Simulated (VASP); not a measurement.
## CaF2 under changes of volume

One of the cells (16.300 Å³/atom); the others are scaled copies at fixed shape and fractional positions:

```
Ca F
1.0
     3.60928    0.00000    0.00000
    -1.80464    3.12572    0.00000
     0.00000    0.00000    4.33461
Ca F
1 2
Direct
  0.00000 0.00000 0.00000
  0.33333 0.66667 0.77661
  0.66667 0.33333 0.22339
```

The cell was built by a generator and needn't be a form met in nature.

- Program: VASP 6.6.1
- Functional: PBE
- Potentials or basis: VASP PAW PBE potentials, release 64 (Ca_sv, F)
- Cutoff: 520 eV
- k mesh: 9 × 9 × 6
- Occupations: fermi-dirac, width 0.05 eV
- Spin: no spin polarisation

```csv
volume (Å³/atom),energy over the lowest point (meV/atom),pressure (GPa),gap on the mesh (eV),largest force (eV/Å)
15.022,29.24,6.8,6.86,0.392
15.342,?,?,?,?
15.661,8.18,3.2,6.67,0.143
16.300,0.02,0.4,6.48,0.071
16.620,0.00,-0.9,6.39,0.165
16.940,2.30,-2.0,6.31,0.252
```

Q: What does the run at 15.342 Å³/atom give?

A: Energy over the lowest point 16.92 meV/atom; pressure 4.9 GPa; gap on the mesh 6.76 eV; largest force 0.263 eV/Å.

Worked out: A Birch-Murnaghan fit of order 3 (a polynomial in V^(-2/3)) to the other rows has its minimum at 16.46 Å³/atom with B0 = V·E''(V) = 63 GPa and B' = 4.5 at fixed shape and positions, which overstates the stiffness. It gives 16.90 meV/atom at 15.342 Å³/atom, against the run's 16.92, and -dE/dV = 5.2 GPa, against 4.9. A straight line through the other rows of the gap, of slope -4.58 eV per unit of ln V (its deformation potential), gives 6.76 eV, against the run's 6.76.

Energies are extrapolated to zero smearing.

Caveats: an odd mesh through Γ misses points on the zone boundary, where band edges often lie.

Time and hardware: 6 timed runs behind this (PBE equation of state; inputs of 3 atoms) needed 1.7 to 2.6 min of wall time each (median 2 min), on one MPI rank of AMD EPYC 7R43 (Zen 3). Launch command: `mpirun -np 1 vasp_std > vasp.out`. The hosts were shared with other jobs.
